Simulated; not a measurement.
An input:

```yaml
crystal:
  lattice:
    - [-1.5608515766, 1.5608515766, 1.5608515766]
    - [1.5608515766, -1.5608515766, 1.5608515766]
    - [1.5608515766, 1.5608515766, -1.5608515766]
  atoms:
    - { symbol: Zn, position: [0.0, 0.0, 0.0] }
hamiltonian:
  xc: pbesol
  pseudopotentials:
    kind: paw
    paw:
      Zn: "pseudopotentials/Zn.paw"
basis:
  ecutwfc: 420
  fft_grid_basis: typed
kpoints:
  mp_grid: { grid: [14, 14, 14], shift: [0, 0, 0] }
magnetization:
  spin_polarized: false
scf:
  occupations: { method: fermi_dirac, width: 0.1 }
relax:
  max_steps: 60
  f_tol: 0.01
  cell: {}
```

and its output:

```
Warning: the record states the generating functional pbe (its physics header spells it `PBE`), which answers neither for hamiltonian.xc's functional nor for the pbesol family's — results may be inconsistent (PPs are generated against a specific XC)
Engine: dft, aarch64-unknown-linux-gnu
Pseudopotentials: kind: paw
Pseudopotential: Zn, paw, valence charge 12, recommended cutoff 420 eV (normal) 
Functional definition: PBEsol
  exchange = pbesol_x
  correlation = pbesol_c
Crystal: 1 atoms, lattice volume = 15.211 Å³
Basis set: ecut = 420 eV, 321 PW (Γ), exchange–correlation on 40×40×40 points (8 copies of the dense FFT grid, shifted against one another)
Bands: 10, of which v1, the nominal top of the filled ones, is band 6 counted from 1 (5 counted from 0)
Symmetry: 48 space group operations
Space group: Im-3m (ITA 229), of the structure as read, at distance tolerance 2.5e-5 Å
k-points: 104 of 2744
Non-local potential: Zn, projectors of the file, l = 0: 2, l = 1: 2, l = 2: 3, l = 3: 1
PAW form: soft (Blöchl's): semilocal exchange-correlation on the pseudo side does not see the compensation charge
PAW frozen core: Zn, regenerated for the run's functional, and the local potential with it (the file was generated under x = pbe(κ = 0.804, μ = 0.2195149727645171), c = pbe(β = 0.06672455060314922))
PAW one-centre angular grid: Zn, 590 points (default); XC on 64 Gauss nodes
Initial density: superposition of atomic densities (neutral atoms: chi_scale 0, normalization atom), corrected by the library's trained network
Initial wavefunctions: pseudopotential atomic-orbital guess
Functional: x = pbesol(κ = 0.804, μ = 0.12345679012345678), c = pbesol(β = 0.046)
SCF iter   1: F=—  HF=-3280.803097 eV  |F-HF|=—  |Δ(HF+E_count)|=         —  Δρ=2.35e-3  dr2=4.06e-4  ethr=1.77e-3  ⟨swp⟩=4.8  Hψ=6653  notcnv=0
SCF iter   2: F=—  HF=-3280.802818 eV  |F-HF|=—  |Δ(HF+E_count)|=   2.79e-4  Δρ=8.06e-4  dr2=5.58e-5  ethr=3.38e-6  ⟨swp⟩=2.0  Hψ=2504  notcnv=0  defer=1
SCF iter   3: F=—  HF=-3280.802782 eV  |F-HF|=—  |Δ(HF+E_count)|=   3.65e-5  Δρ=3.72e-4  dr2=7.68e-6  ethr=4.65e-7  ⟨swp⟩=2.0  Hψ=1668  notcnv=0  defer=1
SCF iter   4: F=—  HF=-3280.802798 eV  |F-HF|=—  |Δ(HF+E_count)|=   1.65e-5  Δρ=6.55e-4  dr2=3.57e-5  ethr=6.40e-8  ⟨swp⟩=2.1  Hψ=1677  notcnv=0  defer=1
SCF iter   5: F=—  HF=-3280.802788 eV  |F-HF|=—  |Δ(HF+E_count)|=   9.62e-6  Δρ=1.62e-4  dr2=2.23e-6  ethr=6.40e-8  ⟨swp⟩=2.0  Hψ=1661  notcnv=0  defer=1
SCF iter   6: F=-3280.802788 eV  HF=-3280.802788 eV  |F-HF|=2.87e-8  |Δ(HF+E_count)|=   6.73e-7  Δρ=1.97e-5  dr2=3.31e-8  ethr=8.33e-10  ⟨swp⟩=3.4  Hψ=4438  notcnv=0
SCF 1 converged in 6 iterations: F = -3280.802788 eV  dr2 = 3.31e-8
relax step   1: F+E_penalty+E_count = -3280.80278771 eV  Δ(F+E_penalty+E_count) = +0.000e0 eV  max|allowed force component| = 0.000e0 eV/Å  Δτ_max = 0.0000 Å  P = -4.364 GPa  Ω = 15.211 Å³  (6 SCF iters, dr2 threshold 1.00e-7 eV, accepted)
Crystal: 1 atoms, lattice volume = 14.562 Å³
...
Basis set: ecut = 420 eV, 321 PW (Γ), exchange–correlation on 36×36×36 points (8 copies of the dense FFT grid, shifted against one another)
Initial wavefunctions: pseudopotential atomic-orbital guess (no wavefunctions were taken with the density)
iter 1 solved again at ethr=9.86e-8 eV; its pass at ethr=3.10e-3 eV (dr2=1.18e-5 eV) is discarded
SCF iter   1: F=—  HF=-3280.816004 eV  |F-HF|=—  |Δ(HF+E_count)|=         —  Δρ=1.08e-4  dr2=4.82e-7  ethr=9.86e-8  ⟨swp⟩=2.9  Hψ=9641  notcnv=0
SCF iter   2: F=—  HF=-3280.816000 eV  |F-HF|=—  |Δ(HF+E_count)|=   3.63e-6  Δρ=1.69e-4  dr2=1.91e-6  ethr=4.02e-9  ⟨swp⟩=2.1  Hψ=1688  notcnv=0
SCF iter   3: F=—  HF=-3280.816000 eV  |F-HF|=—  |Δ(HF+E_count)|=   6.65e-9  Δρ=3.88e-5  dr2=1.33e-7  ethr=4.02e-9  ⟨swp⟩=2.0  Hψ=1668  notcnv=0
SCF iter   4: F=—  HF=-3280.816000 eV  |F-HF|=—  |Δ(HF+E_count)|=   1.72e-7  Δρ=4.75e-6  dr2=1.13e-9  ethr=1.11e-9  ⟨swp⟩=2.0  Hψ=1668  notcnv=0
SCF iter   5: F=—  HF=-3280.816000 eV  |F-HF|=—  |Δ(HF+E_count)|=  7.49e-10  Δρ=1.49e-7  dr2=2.57e-12  ethr=1.00e-12  ⟨swp⟩=4.6  Hψ=4876  notcnv=0
SCF iter   6: F=-3280.816000 eV  HF=-3280.816000 eV  |F-HF|=4.55e-13  |Δ(HF+E_count)|=  4.55e-12  Δρ=7.55e-9  dr2=2.73e-15  ethr=1.00e-12  ⟨swp⟩=4.9  Hψ=3757  notcnv=0
SCF 5 converged in 6 iterations: F = -3280.816000 eV  dr2 = 2.73e-15
relax step   5: F+E_penalty+E_count = -3280.81599989 eV  Δ(F+E_penalty+E_count) = +5.408e-4 eV  max|allowed force component| = 0.000e0 eV/Å  Δτ_max = 0.0000 Å  P = -0.008 GPa  Ω = 14.304 Å³  stress off target by 7.51e-3 GPa  SCF on the basis re-selected at this cell (its energy is not comparable with the rows above)  (6 SCF iters)
basis re-selected at this cell: Δ(F+E_penalty+E_count) = +5.408e-4 eV, ΔP = +0.002 GPa vs the last step (what re-selecting the basis moved, of the pressure what is left beyond the Pulay correction that the steps carried, after the strain that the cell walked since its last selection, with what the two solves' SCF thresholds leave and, on support functions, any second-order correction that the steps lacked; it is no measure of the basis error at this ecutwfc). The dense FFT grid was sized anew with the basis: this SCF ran on 18×18×18 points, the steps before it on 20×20×20, so part of this shift can come from that change (see relax.cell in the input reference). This SCF's stress stands 7.51e-3 GPa from its target on what of the cell is left free (relax.cell.stress_tol is 5.00e-2 GPa) and its largest allowed force component is 0.00e0 eV/Å (relax.f_tol is 1.00e-2 eV/Å): within both
SCF converged after 6 iterations
Free energy (F): -3280.816000 eV
Harris-Foulkes:  -3280.816000 eV  (|F-HF|=4.55e-13)
Internal energy: -3280.805546 eV  (E = F + TS)
E sigma→0 (E₀):  -3280.810773 eV
Entropy (-TS):   -0.010454 eV (-10.454 meV/atom)
Fermi energy:    11.981282 eV
--- Per-component energies (eV) ---
  E_band       = 56.929457
  E_kinetic    = 131.693107
  E_local      = -1492.118633  (includes V_loc(G=0)·N_el)
  E_nonlocal   = 611.794401
  E_hartree    = 624.961341
  E_xc         = -136.616811
  E_vxc        = -53.684151  (∫ρ·V_xc dr)
  E_paw        = -1787.654922  (= ΣΔE_a)
  E_vpaw       = -390.677578  (= ΣTr[D̂ρ^β])
  E_aug_tail   = -0.000372  (compensation charges beyond the density's cutoff)
  E_ewald      = -1233.661011
  E_core_change = 0.797355  (= ΣΔE_core)
  E_smearing   = -0.010454  (= −TS)
  E_closure    = -0.000000  (closes the sum)
  Σ components = -3280.816000   (vs F -3280.816000, Δ=0.00e0)
--- Forces (eV/Å), atoms counted from 1 ---
  atom   1  Zn     0.00000000    -0.00000000     0.00000000
  max |Σ_I F_I| component: 5.14e-32 eV/Å
--- Stress (GPa, compression-positive) ---
       -0.007509       0.000000       0.000000
       -0.000000      -0.007509      -0.000000
        0.000000       0.000000      -0.007509
  P = ⅓ Tr σ = -0.0075 GPa (-0.075 kbar)
--- Relaxed structure (4 steps of the walk, 4 accepted, 1 SCFs on fresh bases) ---
  F+E_penalty+E_count = -3280.81599989 eV   max|allowed force component| = 0.000e0 eV/Å   (the final SCF, on the basis selected at the relaxed cell)
  cell:  # Å, volume = 14.3043 Å³
    - [-1.529214392274775, 1.529214392274775, 1.529214392274775]
    - [1.529214392274775, -1.529214392274775, 1.529214392274775]
    - [1.529214392274775, 1.529214392274775, -1.529214392274775]
  atoms:
    - { symbol: Zn, position: [0.0, 0.0, 0.0] }
```

Timing: the PBEsol relaxation behind this took 2.7 s on 2 threads (processor not recorded). The program was a development build.
